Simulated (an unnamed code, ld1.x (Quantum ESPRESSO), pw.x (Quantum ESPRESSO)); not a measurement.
## Equation-of-state test of one TM potential (Ag)

ld1.x (Quantum ESPRESSO) 7.5 input, shortened:

```
&input
   title='Ag', zed=47., rel=1, dft='PW', iswitch=3,
   config='[Kr] 4d10 5s1 5p0'
 /
 &inputp
   pseudotype=2, tm=.true., lloc=-1, rcloc=2.55,
   nlcc=.true., new_core_ps=.true., rcore=1.20
 /
3
5S  1  0   1.00   0.00  2.25  2.25  0.0
5P  2  1   0.00   0.00  2.65  2.65  0.0
4D  3  2  10.00   0.00  1.45  1.45  0.0
 &test
   configts(1)='4d10 5s1 5p0'
 /
```

Atomic tests: cutoffs needed: 70 Ry and 110 Ry (the cutoffs (Ry, on a coarse ladder) from which the occupation-weighted sum of valence levels, in a spherical-Bessel basis at the reference potential, stays within 10 and 1 mRy of its value at 400 Ry); ghost test: no extra level below or beside the all-electron valence levels (s, p, d, f tested) (spherical-Bessel basis up to 400 Ry, 20 bohr box); largest excitation error: -456 meV (all-electron minus pseudo) for 4d8 5s0 5p0, out of 7 test configurations.

Crystal test: bcc Ag in pw.x 7.5, no spin, 14³ k-points, Fermi–Dirac smearing 0.01 Ry, cutoffs 135/540 Ry. The reference is all-electron LAPW (unnamed code) with the same functional, mesh and smearing; V0 and B0 come from Birch–Murnaghan fits to the pressures at five volumes. Errors are pseudo minus all-electron; Δ is the rms difference of the E(V) curves that follow from these fits, minima aligned, over ±6 % about the mean V0. Mesh and smearing are coarse, so the numbers serve the comparison and aren't converged zero-temperature values; the lattice is a test structure that the element need not adopt.

All-electron: a0 = 3.183 Å (V0 = 16.12 Å³/atom), B0 = 134.5 GPa.

Question: How far does the potential miss the all-electron equation of state?

Answer: mean pressure error (GPa): +2.21; a0 (Å): 3.200; a0 error (%): +0.54; B0 error (%): -2.2; Δ (meV/atom): 7.7. This is a poor potential for the solid.

```json
{"V (Å³/atom)": "15.388", "P all-electron (GPa)": "7.14", "P pseudo (GPa)": "9.85"}
{"V (Å³/atom)": "15.793", "P all-electron (GPa)": "2.93", "P pseudo (GPa)": "5.37"}
{"V (Å³/atom)": "16.198", "P all-electron (GPa)": "-0.64", "P pseudo (GPa)": "1.56"}
{"V (Å³/atom)": "16.603", "P all-electron (GPa)": "-3.65", "P pseudo (GPa)": "-1.69"}
{"V (Å³/atom)": "17.008", "P all-electron (GPa)": "-6.19", "P pseudo (GPa)": "-4.42"}
```

Question: At the middle volume, how do free energy and pressure move when the wave cutoff is lowered (ecutrho kept at four times it)?

Answer:

```csv
cutoff (Ry),shift of F (meV/atom),shift of P (GPa)
61,+596.8,-40.07
81,+19.9,-0.84
108,+10.2,-0.21
```

The run at the middle volume (104 k-points, 8 iterations) took about 38 s on one core of a shared host (Neoverse-V2, 96 threads, 742 GiB, load 56).
